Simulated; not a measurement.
# LuAsO4 (zircon): other levels of theory at one geometry, part 2 of 2

Task: rerun one cell of LuAsO4 (zircon) with changes to the functional and spin–orbit coupling, and weigh what each level gives against its time.

DFT at several levels, plane waves, PAW. The steps go on from the part before.

## (3) r²SCAN

input.yaml reads:

```yaml
crystal:
  lattice:
    - [-3.5247606366, 3.5247606366, 3.1448378908]
    - [3.5247606366, -3.5247606366, 3.1448378908]
    - [3.5247606366, 3.5247606366, -3.1448378908]
  atoms:
    - { symbol: As, position: [0.5, 0.5, 0.0] }
    - { symbol: As, position: [0.25, 0.75, 0.5] }
    - { symbol: Lu, position: [0.75, 0.25, 0.5] }
    - { symbol: Lu, position: [0.0, 0.0, 0.0] }
    - { symbol: O, position: [0.1384754581, 0.3206963743, 0.8177790838] }
    - { symbol: O, position: [0.6115245419, 0.9293036257, 0.6822209162] }
    - { symbol: O, position: [0.2470827095, 0.9293036257, 0.3177790838] }
    - { symbol: O, position: [0.5029172905, 0.3206963743, 0.1822209162] }
    - { symbol: O, position: [0.6793036257, 0.8615245419, 0.1822209162] }
    - { symbol: O, position: [0.0706963743, 0.7529172905, 0.6822209162] }
    - { symbol: O, position: [0.0706963743, 0.3884754581, 0.3177790838] }
    - { symbol: O, position: [0.6793036257, 0.4970827095, 0.8177790838] }
basis:
  ecutwfc: 500
  ecutrho_ratio: 4
kpoints:
  mp_grid: { grid: [6, 6, 6] }
hamiltonian:
  xc: r2scan
scf:
  occupations: { method: gaussian, width: 0.05 }
output:
  forces: true
  stress: true
  eigenvalues: true
  populations: true
  hubbard: { sites: [{ species: Lu, l: f }] }
  write_density: true
  write_potential: true
  elf: true
  volumetric_format: npy
```

On the command line:

```sh
dft run input.yaml --threads 4 --pin off --max-ram 8192MiB --backend cpu --events-out ev --progress --plain --runs-dir out
```

Output:

```text
Warning: RAYON_NUM_THREADS=4 ignored (pool sized by the plan → 4); use --threads N
Lu: projections on atomic orbitals take those of the free atom [Kr 4d10] 4f14 5s2 5p6 5d1 6s2, of charge +0.00 (hamiltonian.pseudopotentials.projection_atoms); the dataset's partial waves leave at most 5.1e-5 of an orbital's norm unspanned inside its sphere
Engine: dft, x86_64-unknown-linux-gnu
Pseudopotentials: kind: paw
Pseudopotential: As, paw, valence charge 15, recommended cutoff 500 eV (meta_gga), As.paw
Pseudopotential: Lu, paw, valence charge 25, recommended cutoff 500 eV (meta_gga), Lu.paw
Pseudopotential: O, paw, valence charge 6, recommended cutoff 500 eV (meta_gga), O.paw
Functional definition: r2SCAN
  parameter k0 = 0.174
  parameter k1 = 0.065
  parameter a1 = 4.9479
  exchange = r2scan_x(k0 = k0, k1 = k1, a1 = a1)
  correlation = r2scan_c
Crystal: 12 atoms, lattice volume = 156.285 Å³
Basis set: ecut = 500 eV, 3967 PW (Γ), exchange–correlation on 180×180×180 points (64 copies of the dense FFT grid, shifted against one another)
Bands: 77, of which v1, the nominal top of the filled ones, is band 64 counted from 1 (63 counted from 0)
Symmetry: 16 space group operations
Space group: I41/amd (ITA 141), of the structure as read, at distance tolerance 5.4e-5 Å
k-points: 30 of 216
Non-local potential: As, projectors of the file, l = 0: 2, l = 1: 2, l = 2: 3, l = 3: 1
Non-local potential: Lu, projectors of the file, l = 0: 3, l = 1: 2, l = 2: 2, l = 3: 3
Non-local potential: O, projectors of the file, l = 0: 2, l = 1: 2, l = 2: 1
PAW form: soft (Blöchl's): semilocal exchange-correlation on the pseudo side does not see the compensation charge
PAW frozen core: As, regenerated for the run's functional (the file was generated under x = pbe(κ = 0.804, μ = 0.2195149727645171), c = pbe(β = 0.06672455060314922))
PAW frozen core: Lu, regenerated for the run's functional (the file was generated under x = pbe(κ = 0.804, μ = 0.2195149727645171), c = pbe(β = 0.06672455060314922))
PAW frozen core: O, regenerated for the run's functional (the file was generated under x = pbe(κ = 0.804, μ = 0.2195149727645171), c = pbe(β = 0.06672455060314922))
PAW one-centre angular grid: As, 590 points (default); XC on 160 Gauss nodes
PAW one-centre angular grid: Lu, 974 points (default); XC on 160 Gauss nodes
PAW one-centre angular grid: O, 302 points (default); XC on 160 Gauss nodes
Initial density: superposition of atomic densities (neutral atoms: chi_scale 0, normalization atom), corrected by the library's trained network
Initial wavefunctions: pseudopotential atomic-orbital guess
Functional: x = r2scan, c = r2scan; τ floored in thin density (d = 2e-4 eV/Å³)
SCF iter   1: F=—  HF=-43775.181058 eV  |F-HF|=—  |Δ(HF+E_count)|=         —  Δρ=8.84e-3  dr2=7.93e-2  dr2_τ=6.19e-1  ethr=1.77e-3  ⟨swp⟩=5.8  Hψ=9584  notcnv=0  defer=9
preconditioner: auto → Resta (q_TF=auto, 2.639 Å⁻¹)  ε∞=4.7  [insulator: Δε(μ)=4.352 eV  Ē_g=15.799 eV  σ=0.050 eV  W_gap=1.00  n_scr=46 (ndim 8)  ℏωp=30.3 eV  f_vac=0.125  D(μ)=0.00/eV (n_scr^D=0)  ε∞_Penn≈4.7]
SCF iter   2: F=—  HF=-43775.330993 eV  |F-HF|=—  |Δ(HF+E_count)|=   1.50e-1  Δρ=5.95e-3  dr2=3.00e-2  dr2_τ=6.88e-3  ethr=6.19e-5  ⟨swp⟩=3.0  Hψ=4979  notcnv=0  defer=191
SCF iter   3: F=—  HF=-43775.313191 eV  |F-HF|=—  |Δ(HF+E_count)|=   1.78e-2  Δρ=3.84e-3  dr2=1.11e-2  dr2_τ=9.69e-4  ethr=2.34e-5  ⟨swp⟩=2.0  Hψ=4238  notcnv=0  defer=191
SCF iter   4: F=—  HF=-43775.313237 eV  |F-HF|=—  |Δ(HF+E_count)|=   4.55e-5  Δρ=6.45e-4  dr2=5.39e-4  dr2_τ=8.28e-5  ethr=8.68e-6  ⟨swp⟩=2.1  Hψ=4594  notcnv=0  defer=188
SCF iter   5: F=—  HF=-43775.313277 eV  |F-HF|=—  |Δ(HF+E_count)|=   4.02e-5  Δρ=1.60e-4  dr2=3.33e-5  dr2_τ=3.61e-6  ethr=4.21e-7  ⟨swp⟩=2.0  Hψ=3930  notcnv=0  defer=188
SCF iter   6: F=—  HF=-43775.313232 eV  |F-HF|=—  |Δ(HF+E_count)|=   4.52e-5  Δρ=4.00e-5  dr2=4.06e-6  dr2_τ=2.12e-7  ethr=2.60e-8  ⟨swp⟩=2.0  Hψ=4036  notcnv=0  defer=188
SCF iter   7: F=—  HF=-43775.313231 eV  |F-HF|=—  |Δ(HF+E_count)|=   8.17e-7  Δρ=2.11e-5  dr2=6.48e-7  dr2_τ=9.00e-8  ethr=3.17e-9  ⟨swp⟩=2.0  Hψ=4036  notcnv=0  defer=188
SCF iter   8: F=—  HF=-43775.313231 eV  |F-HF|=—  |Δ(HF+E_count)|=   2.01e-7  Δρ=7.93e-6  dr2=1.28e-7  dr2_τ=8.64e-9  ethr=5.07e-10  ⟨swp⟩=2.0  Hψ=4031  notcnv=0  defer=188
SCF iter   9: F=-43775.313231 eV  HF=-43775.313231 eV  |F-HF|=1.13e-8  |Δ(HF+E_count)|=   3.68e-8  Δρ=4.08e-6  dr2=2.57e-8  dr2_τ=2.50e-9  ethr=7.81e-11  ⟨swp⟩=14.7  Hψ=18446  notcnv=0
SCF 1 converged in 9 iterations: F = -43775.313231 eV  dr2 = 2.57e-8
SCF converged after 9 iterations
Free energy (F): -43775.313231 eV
Harris-Foulkes:  -43775.313231 eV  (|F-HF|=1.13e-8)
Internal energy: -43775.313231 eV  (E = F + TS)
E sigma→0 (E₀):  -43775.313231 eV
Fermi energy:    9.593462 eV
--- Per-component energies (eV) ---
  E_band       = -746.381575
  E_kinetic    = 2449.261688
  E_local      = -20989.485548  (includes V_loc(G=0)·N_el)
  E_nonlocal   = 194.142905
  E_hartree    = 9124.995399
  E_xc         = -1161.463644
  E_vxc        = -1596.835026  (∫ρ·V_xc dr)
  E_paw        = -19756.390891  (= ΣΔE_a)
  E_vpaw       = 849.877714  (= ΣTr[D̂ρ^β])
  E_aug_tail   = 0.008416  (compensation charges beyond the density's cutoff)
  E_vtau       = 96.650527  (kinetic-family band-sum trace: ∫τ·v_τ [+ j·A + Jᵃ·Aᵃ] dr)
  E_ewald      = -13634.566260
  E_core_change = -1.815297  (= ΣΔE_core)
  E_smearing   = -0.000000  (= −TS)
  E_closure    = -0.000000  (closes the sum)
  Σ components = -43775.313231   (vs F -43775.313231, Δ=0.00e0)
--- Forces (eV/Å), atoms counted from 1 ---
  atom   1  As     0.00000000     0.00000000     0.00000000
  atom   2  As     0.00000000    -0.00000000     0.00000000
  atom   3  Lu    -0.00000000     0.00000000     0.00000000
  atom   4  Lu     0.00000000     0.00000000     0.00000000
  atom   5  O      0.00000000     0.41081306     0.36215793
  atom   6  O      0.00000000    -0.41081306    -0.36215793
  atom   7  O      0.00000000     0.41081306    -0.36215793
  atom   8  O     -0.00000000    -0.41081306     0.36215793
  atom   9  O     -0.41081306    -0.00000000    -0.36215793
  atom  10  O     -0.41081306    -0.00000000     0.36215793
  atom  11  O      0.41081306     0.00000000     0.36215793
  atom  12  O      0.41081306    -0.00000000    -0.36215793
  max |Σ_I F_I| component: 2.25e-16 eV/Å
--- Stress (GPa, compression-positive) ---
       -5.630617      -0.000000      -0.000000
       -0.000000      -5.630617      -0.000000
       -0.000000      -0.000000      -7.083080
  P = ⅓ Tr σ = -6.1148 GPa (-61.148 kbar)
--- Band table (eV; the first three rows and the last of 30) ---
  k-point 0: bands = ["-47.0398", "-47.0341", "-28.8087", "-28.8087", "-28.8087", "-28.8087", "-28.7943", "-28.7930", "-28.7110", "-28.7103", "-28.6943", "-28.6941", "-17.2805", "-17.2805", "-17.2245", "-17.1771", "-17.0931", "-17.0931", "-12.7500", "-12.2099", "-10.5235", "-10.4250", "-10.0036", "-10.0036", "-9.9315", "-9.9315", "-1.4356", "-0.3273", "2.0524", "2.4630", "2.4630", "2.9544", "3.8600", "3.8600", "4.0300", "4.6088", "4.9954", "5.1182", "5.2950", "5.2950", "5.6778", "5.6778", "5.8372", "5.8372", "5.8467", "5.8467", "5.8805", "5.9454", "5.9657", "5.9727", "6.0025", "6.2536", "6.2631", "6.2631", "6.5975", "6.5975", "6.9661", "6.9736", "7.1067", "7.1068", "7.1068", "7.1834", "7.1834", "7.4336", "11.7533", "13.8758", "15.0332", "15.0332", "15.5338", "15.7820", "15.7835", "15.8709", "15.8709", "16.5250", "16.7248", "17.3952", "17.3952"]
  k-point 1: bands = ["-47.0394", "-47.0345", "-28.8087", "-28.8087", "-28.8087", "-28.8087", "-28.7942", "-28.7931", "-28.7109", "-28.7104", "-28.6943", "-28.6941", "-17.2938", "-17.2711", "-17.2012", "-17.1955", "-17.1096", "-17.0848", "-12.6852", "-12.2134", "-10.4927", "-10.4092", "-10.0461", "-10.0270", "-9.9882", "-9.9623", "-1.2881", "-0.2897", "2.1652", "2.4507", "2.4930", "3.0115", "3.6672", "3.6914", "4.1633", "4.7011", "5.0627", "5.1707", "5.3014", "5.3110", "5.6679", "5.7125", "5.8075", "5.8203", "5.8330", "5.8447", "5.8836", "5.9474", "5.9746", "5.9842", "6.0008", "6.1716", "6.1849", "6.2283", "6.6339", "6.6432", "6.8314", "6.8597", "6.9577", "6.9881", "7.1007", "7.1428", "7.1708", "7.3631", "12.0961", "13.9731", "14.7763", "15.0496", "15.5113", "15.7060", "15.7395", "15.8116", "16.1875", "16.9407", "16.9943", "17.3321", "17.5146"]
  k-point 2: bands = ["-47.0384", "-47.0355", "-28.8087", "-28.8087", "-28.8087", "-28.8087", "-28.7939", "-28.7933", "-28.7108", "-28.7105", "-28.6943", "-28.6942", "-17.2994", "-17.2451", "-17.2435", "-17.1511", "-17.1470", "-17.0838", "-12.5244", "-12.2465", "-10.4160", "-10.3709", "-10.1322", "-10.1048", "-10.0802", "-10.0392", "-0.9163", "-0.2882", "2.4607", "2.5154", "2.6293", "3.0308", "3.2708", "3.2894", "4.4826", "4.8874", "4.9216", "5.3766", "5.4469", "5.4640", "5.6208", "5.6982", "5.7504", "5.8074", "5.8423", "5.8526", "5.8955", "5.9465", "5.9963", "5.9972", "6.0004", "6.0366", "6.0527", "6.2124", "6.2899", "6.5956", "6.6106", "6.6167", "6.7541", "6.9575", "7.0771", "7.1089", "7.1449", "7.2117", "12.8316", "13.9082", "14.7430", "15.1306", "15.1640", "15.5066", "15.8330", "16.0147", "16.6809", "16.9661", "17.2334", "17.3731", "17.7185"]
  k-point 29: bands = ["-47.0369", "-47.0369", "-28.8088", "-28.8088", "-28.8086", "-28.8086", "-28.7936", "-28.7936", "-28.7106", "-28.7106", "-28.6942", "-28.6942", "-17.2920", "-17.2920", "-17.2034", "-17.2034", "-17.0843", "-17.0843", "-12.4439", "-12.4439", "-10.5347", "-10.5347", "-9.9909", "-9.9909", "-9.9493", "-9.9493", "-0.7894", "-0.7894", "2.3112", "2.3112", "2.7647", "2.7647", "3.8316", "3.8316", "4.6336", "4.6336", "5.1560", "5.1560", "5.7300", "5.7300", "5.7380", "5.7380", "5.7431", "5.7431", "5.8381", "5.8381", "5.9749", "5.9749", "5.9966", "5.9966", "6.0104", "6.0104", "6.2145", "6.2145", "6.4855", "6.4855", "6.4906", "6.4906", "6.7893", "6.7893", "6.8374", "6.8374", "6.9721", "6.9721", "13.0951", "13.0951", "15.2886", "15.2886", "15.6844", "15.6844", "15.7444", "15.7444", "16.4461", "16.4461", "17.4161", "17.4161", "17.9732"]
--- Löwdin populations: 12 sites ---
  site symbol       q [e]
     0     As     13.0321
     1     As     13.0321
     2     Lu     23.7802
     3     Lu     23.7802
     4      O      6.7247
     5      O      6.7247
     6      O      6.7247
     7      O      6.7247
     8      O      6.7247
     9      O      6.7247
    10      O      6.7247
    11      O      6.7247
  spilling = 0.004516 (of n_electrons = 128.000000)
--- Occupation matrices: 2 shells (Löwdin-built; ε = 2.00e-2, provisional) ---
  Lu2 f_4F: site group D2d (-42m)
  Lu2 f_4F -      Tr n = 6.9973  λ = 0.999 0.999 0.999 1.000 1.000 1.000 1.000  [7× z3 0.14 E(0.57)]
  Lu3 f_4F: site group D2d (-42m)
  Lu3 f_4F -      Tr n = 6.9973  λ = 0.999 0.999 0.999 1.000 1.000 1.000 1.000  [7× z3 0.14 E(0.57)]
  Tr n, λ and their labels are of the run-group-symmetrised matrices; stabiliser: 32 of 32 elements of G0×{1,Θ} (closed), max defect 3.8e-15 at τ = 4.2e-3
```

Wall time 12 s (4 threads of Intel Xeon Gold 6455B (Sapphire Rapids), shared host); peak memory 1.3 GiB.

In short: volume 13.024 Å³/atom, pressure -6.11 GPa, gap on the mesh 4.32 eV.

Axes a, b and c in the maps are those of this run's conventional cell (a, b, c = 7.050, 7.050, 6.290 Å).

Density in a lattice plane of the grid's cell (edges 7.05 and 6.29 Å, at 0.000 of the third edge), which holds As and Lu and O.

Ten even steps from '0' (0.03 e/Å³) to '9' (47.38 e/Å³):
```
430000000000000000000003
000000000000000000000000
000000000001210000000000
000000000014841000000000
000011000014841000011000
000011000001210000011000
000000000000000000000000
310000000000000000000001
730000000000000000000003
310000000000000000000001
000000000000000000000000
000000000000100000000000
000000000003530000000000
000000000003530000000000
000000000000100000000000
000000011000000011000000
430000011000000011000003
951000000000000000000015
```
Columns run along the first of these edges and rows up along the second, over one cell in 24 and 18 even steps from the bottom left corner. Atoms in the plane (fractional): As at (0.00, 0.50), As at (0.50, 0.25), Lu at (0.50, 0.75), Lu at (0.00, 0.00), O at (0.18, 0.68), O at (0.68, 0.07), O at (0.32, 0.07), O at (0.82, 0.68).

ELF in the same plane.

Ten even steps from '0' (0.01) to '9' (0.87):
```
999401589730003798510499
874100012124542121000147
211354200279997200245311
016999830599999503899961
038977970499999407977983
248735981279997218953784
357878982025552028987875
125788751000000005788752
314544310000000001344541
124321000011111000012342
333210000122322100001233
221100001343234310000112
000000123441114432100000
000002566641114666520000
210017988864246888971001
885128975784348757982158
999318954784148735981399
899505999983038999950599
```
Columns run along the first of these edges and rows up along the second, over one cell in 24 and 18 even steps from the bottom left corner. Atoms in the plane (fractional): As at (0.00, 0.50), As at (0.50, 0.25), Lu at (0.50, 0.75), Lu at (0.00, 0.00), O at (0.18, 0.68), O at (0.68, 0.07), O at (0.32, 0.07), O at (0.82, 0.68).

Both are smooth fields of the valence electrons: close to the nuclei they are not physical.

Maxima of ELF outside the ion cores: 0.86 beside O, off the lines to its neighbours, 0.6 Å from O; 0.86 in the shell around O, 0.7 Å from O.

## (4) PBEsol

input.yaml: that of step 3 with these lines changed.

```diff
@@ -19,3 +19,3 @@
 basis:
-  ecutwfc: 500
+  ecutwfc: 420
   ecutrho_ratio: 4
@@ -24,3 +24,3 @@
 hamiltonian:
-  xc: r2scan
+  xc: pbesol
 scf:
@@ -33,5 +33 @@
   hubbard: { sites: [{ species: Lu, l: f }] }
-  write_density: true
-  write_potential: true
-  elf: true
-  volumetric_format: npy
```

On the command line:

```sh
dft run input.yaml --threads 4 --pin off --max-ram 8192MiB --backend cpu --events-out ev --progress --plain --runs-dir out
```

Output, cut to the lines that bear on the results:

```text
Warning: RAYON_NUM_THREADS=4 ignored (pool sized by the plan → 4); use --threads N
Lu: projections on atomic orbitals take those of the free atom [Kr 4d10] 4f14 5s2 5p6 5d1 6s2, of charge +0.00 (hamiltonian.pseudopotentials.projection_atoms); the dataset's partial waves leave at most 5.1e-5 of an orbital's norm unspanned inside its sphere
[...]
Pseudopotentials: kind: paw
Pseudopotential: As, paw, valence charge 15, recommended cutoff 420 eV (normal), As.paw
Pseudopotential: Lu, paw, valence charge 25, recommended cutoff 420 eV (normal), Lu.paw
Pseudopotential: O, paw, valence charge 6, recommended cutoff 420 eV (normal), O.paw
Functional definition: PBEsol
[...]
Crystal: 12 atoms, lattice volume = 156.285 Å³
Basis set: ecut = 420 eV, 3079 PW (Γ), exchange–correlation on 80×80×80 points (8 copies of the dense FFT grid, shifted against one another)
[...]
        0.000000      -4.940802      -0.000000
       -0.000000      -0.000000      -6.103005
  P = ⅓ Tr σ = -5.3282 GPa (-53.282 kbar)
--- Band table (eV; the first three rows and the last of 30) ---
[...]
--- Löwdin populations: 12 sites ---
  site symbol       q [e]
     0     As     13.1180
     1     As     13.1180
     2     Lu     23.8960
     3     Lu     23.8960
     4      O      6.6742
     5      O      6.6742
     6      O      6.6742
     7      O      6.6742
     8      O      6.6742
     9      O      6.6742
    10      O      6.6742
    11      O      6.6742
  spilling = 0.004520 (of n_electrons = 128.000000)
--- Occupation matrices: 2 shells (Löwdin-built; ε = 2.00e-2, provisional) ---
  Lu2 f_4F: site group D2d (-42m)
  Lu2 f_4F -      Tr n = 6.9969  λ = 0.999 0.999 0.999 1.000 1.000 1.000 1.000  [7× z3 0.14 E(0.57)]
  Lu3 f_4F: site group D2d (-42m)
  Lu3 f_4F -      Tr n = 6.9969  λ = 0.999 0.999 0.999 1.000 1.000 1.000 1.000  [7× z3 0.14 E(0.57)]
  Tr n, λ and their labels are of the run-group-symmetrised matrices; stabiliser: 32 of 32 elements of G0×{1,Θ} (closed), max defect 4.0e-15 at τ = 4.2e-3
```

Wall time 5.4 s (4 threads of Intel Xeon Gold 6455B (Sapphire Rapids), shared host); peak memory 0.82 GiB.

This gives: volume 13.024 Å³/atom, pressure -5.33 GPa, mesh gap 3.57 eV.

## (5) LDA

input.yaml: that of step 4 with these lines changed.

```diff
@@ -24,3 +24,3 @@
 hamiltonian:
-  xc: pbesol
+  xc: lda
 scf:
```

On the command line:

```sh
dft run input.yaml --threads 4 --pin off --max-ram 8192MiB --backend cpu --events-out ev --progress --plain --runs-dir out
```

Output, cut to the lines that bear on the results:

```text
Warning: RAYON_NUM_THREADS=4 ignored (pool sized by the plan → 4); use --threads N
Lu: projections on atomic orbitals take those of the free atom [Kr 4d10] 4f14 5s2 5p6 5d1 6s2, of charge +0.00 (hamiltonian.pseudopotentials.projection_atoms); the dataset's partial waves leave at most 5.1e-5 of an orbital's norm unspanned inside its sphere
[...]
Pseudopotentials: kind: paw
Pseudopotential: As, paw, valence charge 15, recommended cutoff 420 eV (normal), As.paw
Pseudopotential: Lu, paw, valence charge 25, recommended cutoff 420 eV (normal), Lu.paw
Pseudopotential: O, paw, valence charge 6, recommended cutoff 420 eV (normal), O.paw
Functional definition: SPW92
[...]
Crystal: 12 atoms, lattice volume = 156.285 Å³
Basis set: ecut = 420 eV, 3079 PW (Γ)
Bands: 77, of which v1, the nominal top of the filled ones, is band 64 counted from 1 (63 counted from 0)
Symmetry: 16 space group operations
[...]
        0.000000      -9.763809      -0.000000
        0.000000      -0.000000     -11.545237
  P = ⅓ Tr σ = -10.3576 GPa (-103.576 kbar)
--- Band table (eV; the first three rows and the last of 30) ---
[...]
--- Löwdin populations: 12 sites ---
  site symbol       q [e]
     0     As     13.1326
     1     As     13.1326
     2     Lu     23.9284
     3     Lu     23.9284
     4      O      6.6622
     5      O      6.6622
     6      O      6.6622
     7      O      6.6622
     8      O      6.6622
     9      O      6.6622
    10      O      6.6622
    11      O      6.6622
  spilling = 0.004536 (of n_electrons = 128.000000)
--- Occupation matrices: 2 shells (Löwdin-built; ε = 2.00e-2, provisional) ---
  Lu2 f_4F: site group D2d (-42m)
  Lu2 f_4F -      Tr n = 6.9969  λ = 0.999 0.999 0.999 1.000 1.000 1.000 1.000  [7× z3 0.14 E(0.57)]
  Lu3 f_4F: site group D2d (-42m)
  Lu3 f_4F -      Tr n = 6.9969  λ = 0.999 0.999 0.999 1.000 1.000 1.000 1.000  [7× z3 0.14 E(0.57)]
  Tr n, λ and their labels are of the run-group-symmetrised matrices; stabiliser: 32 of 32 elements of G0×{1,Θ} (closed), max defect 3.9e-15 at τ = 4.2e-3
```

Run time: 5.6 s. Hardware: 4 threads of Intel Xeon Gold 6455B (Sapphire Rapids), shared host; peak memory 0.8 GiB.

Read off: volume 13.024 Å³/atom, pressure -10.36 GPa, gap on the mesh 3.49 eV.

## (6) The ladder

This closing draws on all 2 parts.

| level | mesh | gap on the mesh (eV) | pressure (GPa) | time |
| --- | --- | --- | --- | --- |
| PBE | 6×6×6 | 3.67 | 0.0 | 22 s* |
| LDA | 6×6×6 | 3.49 | -10.4 | 5.6 s |
| PBEsol | 6×6×6 | 3.57 | -5.3 | 5.4 s |
| PBE+SOC | 6×6×6 | 3.67 | -0.1 | 50 s* |
| r²SCAN | 6×6×6 | 4.32 | -6.1 | 12 s |

Times are on 4 threads of Intel Xeon Gold 6455B (Sapphire Rapids), shared host. * Includes bands or densities of states.

The pressure runs from -10.4 GPa (LDA) to 0.0 GPa (PBE); a negative pressure means that level wants a smaller cell, a positive one a larger cell. The gap is widest with r²SCAN (4.32 eV) and narrowest with LDA (3.49 eV). Spin–orbit coupling alone moves the gap by +0.00 eV. Total energies of different levels have different zeros and can't be compared.
